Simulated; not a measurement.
## Two states of CoCl

```yaml
crystal:
  lattice:
    - [2.83871, 2.07385, 0.00000]
    - [2.83871, -2.07385, 0.00000]
    - [1.03069, 0.00000, -6.12889]
  atoms:
    - { symbol: Co, position: [0.49670, 0.00330, 0.00000] }
    - { symbol: Co, position: [0.00330, 0.49670, 0.50000] }
    - { symbol: Cl, position: [0.40730, 0.57190, 0.73980] }
    - { symbol: Cl, position: [0.57190, 0.40730, 0.23980] }
```

The numbers come from plane-wave PAW DFT: r2SCAN, 500 eV, 5×5×3 Γ-centred k points, gaussian occupations (width 0.0262 eV). Nothing was relaxed.

State A: Co1 up, Co2 down (collinear spin). State B: Co1 up, Co2 up (collinear spin).

Question: Which state is lower, and how do they differ?

Answer: They are level within 1 meV an atom.

| state | free energy (meV/atom) | largest moment in a small sphere (μB) | net moment (μB/cell) | gap on mesh (eV) | pressure (GPa) | largest force (eV/Å) |
| --- | --- | --- | --- | --- | --- | --- |
| A | 0.6 | 1.79 | 0.00 | 0.64 | 0.9 | 0.50 |
| B | 0.0 | 1.82 | 4.00 | 0.67 | 0.9 | 0.50 |

Origin: a known structure type with other elements, at an estimated volume, so it need not be a known compound. Caveats: gaps of Fe, Co and Ni magnets come out low on these datasets; an odd or shifted mesh can miss the band edges, so this level's true gap may be smaller.

Of two timed runs behind this (inputs of 4 atoms), the shorter took 1.9 min of wall time and the longer 2.1 min, on one thread (processor not recorded). The program was a development build.
